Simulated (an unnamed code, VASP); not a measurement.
Two plane-wave programs on HfS2

```xyz
3
Lattice="3.6184 0.0000 0.0000 -1.8092 3.1336 0.0000 0.0000 0.0000 32.0000" Properties=species:S:1:pos:R:3 pbc="T T T"
Hf    0.0000    0.0000   16.0000
S     0.0000    2.0891   17.4555
S     1.8092    1.0445   14.5445
```

Alike in both runs: task single point; functional HSE06; dispersion D3(BJ); k mesh 6 × 6 × 1; occupations gaussian, width 0.02 eV; no spin polarisation.

|  | VASP | unnamed code |
| --- | --- | --- |
| version | VASP 6.6.1 | unnamed code |
| potentials or method | VASP PAW PBE potentials, release 64 (Hf_pv, S) | scalar-relativistic, plane waves, PAW |
| plane-wave cutoff (eV) | 520 | 420 |
| valence electrons in the cell | 22 | 38 |

```tsv
	VASP	unnamed code	unnamed code less VASP
gap on the k mesh at the Fermi level (eV)	2.01	2.04	+0.026
least direct gap on the mesh (eV)	2.97	3.01	+0.035
rms of the force components (eV/Å)	0.153	0.084	-0.0686
dispersion energy (meV/atom)	-275.6	-275.5	+0.04
```

Atom by atom the forces differ by 0.069 eV/Å (rms over components). The functional is the same, so the differences come from potentials, cutoffs and numerics. The two sets of potentials don't hold the same shells in valence. The unnamed code warned: «stress_exchange_threshold_loose».

Caveats: the PAW data sets were made with another functional, which shifts forces and pressure a little (VASP); spin-orbit coupling is left out, which moves the levels of the heavy elements.
